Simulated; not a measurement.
This guess for HfSn₃Se₈ is about to be relaxed.

```xyz
12
Lattice="7.6705 0.0000 0.0000 -3.8352 6.6428 0.0000 0.0000 0.0000 6.4746" Properties=species:S:1:pos:R:3 pbc="T T T"
Hf    0.0000    0.0000    0.0000
Sn    1.9176    3.3214    0.0000
Sn    3.8352    0.0000    0.0000
Sn   -1.9176    3.3214    0.0000
Se    3.8352    4.4285    4.9019
Se    5.7528    1.1071    4.9019
Se    0.0000    4.4285    4.9019
Se    1.9176    1.1071    4.9019
Se    1.9176    5.5357    1.5727
Se    3.8352    2.2143    1.5727
Se   -1.9176    5.5357    1.5727
Se    0.0000    2.2143    1.5727
```

The calculation used an electronic-structure code, DFT PBE, scalar-relativistic, plane waves, PAW. Cutoff 420 eV, Gaussian smearing, Γ-centred meshes. Cell and atoms relax on a converged mesh. The steps can't lower the symmetry of their start. No spin polarisation.

A guess keeps its type if space group and coordination stay and the shape of the cell changes little (axis ratios within about 15 %, angles within 6°); the volume may change.

Question: Will the relaxed cell still be of the starting type?

Answer: It keeps its type. The symmetry stays P-3m1 (No. 164). The volume per atom grows by 9.1 %, from 27.5 to 30.0 Å³. The shortest distance goes from 2.72 Å (Hf–Se and Sn–Se) to 2.71 Å (Hf–Se). The ratio c/a of the conventional cell changes by a factor of 1.07. Counting neighbours within 15 % of an atom's shortest distance, the start has Hf 6, Se 3, Sn 6 and the end Hf 6, Se 3, Sn 6.

Formation energies are uncorrected and refer to the elements' standard structures at the same level. The references include grey tin.

Question: At what energy does it end?

Answer: −0.549 eV/atom.

The last run used a 6×6×6 mesh for its 12-atom cell and Gaussian smearing of 0.01 eV. No dispersion correction is applied, so the spacing and binding between layers, chains or molecules are poorly described. Spin–orbit coupling, which can matter for Hf, is left out. The reference form of Se is held partly by dispersion forces, which this level lacks. A structure relaxed within its symmetry needn't be a true minimum. Another cell of HfSn3Se8 relaxed alike, in P-3m1, lies 40 meV/atom lower, so this cell isn't the stable form at this level.

Wall-clock times with 12 atoms in the input, where recorded: PBE single point, 11 s; PBE cell relaxation (3 runs), 92 s to 7.7 min each. They ran on one thread of Intel Xeon 6975P-C (Granite Rapids). Launch command: `dft run input.yaml --threads 1 --pin off --max-ram 2560MiB --backend cpu --events-out ev --progress --plain --runs-dir out`. The times give a sense of scale, and aren't a controlled comparison. The hosts were shared, and the program was a development build.
